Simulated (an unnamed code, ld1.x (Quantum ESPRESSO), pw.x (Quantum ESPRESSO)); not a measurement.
**Equation-of-state test of one RRKJ potential (hydrogen)**

* Element: hydrogen (H)
* Generator: ld1.x (Quantum ESPRESSO) 7.5
* Type: norm-conserving RRKJ (Kleinman–Bylander form)
* Functional: PBE
* Relativity: scalar-relativistic
* Frozen core: none
* Valence charge: 1
* Reference configuration: 1s1
* Partial waves: 1s (bound): rc 1.35 bohr; 2p channel at 0.2 Ry: rc 1.25 bohr
* Local potential: all-electron potential smoothed inside 1.30 bohr (lloc = -2)
* Core correction: none
* rho0: 0.005

Atomic tests: cutoffs needed: 80 Ry and 90 Ry (the cutoffs (Ry, on a coarse ladder) from which the occupation-weighted sum of valence levels, in a spherical-Bessel basis at the reference potential, stays within 10 and 1 mRy of its value at 400 Ry); ghost test: no extra level below or beside the all-electron valence levels (s, p, d, f tested) (spherical-Bessel basis up to 400 Ry, 20 bohr box).

Crystal test: sc H in pw.x 7.5, no spin, 18³ k-points, Fermi–Dirac smearing 0.01 Ry, cutoffs 110/440 Ry. The reference is all-electron LAPW (unnamed code) with the same functional, mesh and smearing; V0 and B0 come from Birch–Murnaghan fits to the pressures at five volumes. Errors are pseudo minus all-electron; Δ is the rms difference of the E(V) curves that follow from these fits, minima aligned, over ±6 % about the mean V0. Mesh and smearing are coarse, so the numbers serve the comparison and aren't converged zero-temperature values; the lattice is a test structure that the element need not adopt.

```tsv
V (Å³/atom)	P all-electron (GPa)	P pseudo (GPa)
2.904	6.98	7.97
2.981	3.90	4.89
3.057	1.13	2.12
3.133	-1.36	-0.38
3.210	-3.61	-2.64
```

All-electron: a0 = 1.457 Å (V0 = 3.09 Å³/atom), B0 = 101.5 GPa.

Pseudopotential: mean pressure error (GPa): +0.98; a0 (Å): 1.461; a0 error (%): +0.33; B0 error (%): -2.9; Δ (meV/atom): 0.7.

**Question.** At the middle volume, how do free energy and pressure move when the wave cutoff is lowered (ecutrho kept at four times it)?

**Answer.**

```json
{"cutoff (Ry)": "50", "shift of F (meV/atom)": "+1064.1", "shift of P (GPa)": "-72.18"}
{"cutoff (Ry)": "66", "shift of F (meV/atom)": "+300.0", "shift of P (GPa)": "-62.22"}
{"cutoff (Ry)": "88", "shift of F (meV/atom)": "+16.7", "shift of P (GPa)": "-9.34"}
```

The run at the middle volume (220 k-points, 5 iterations) took about 3.2 s on one core of a shared host (Neoverse-V1, 32 threads, 247 GiB, load 25).
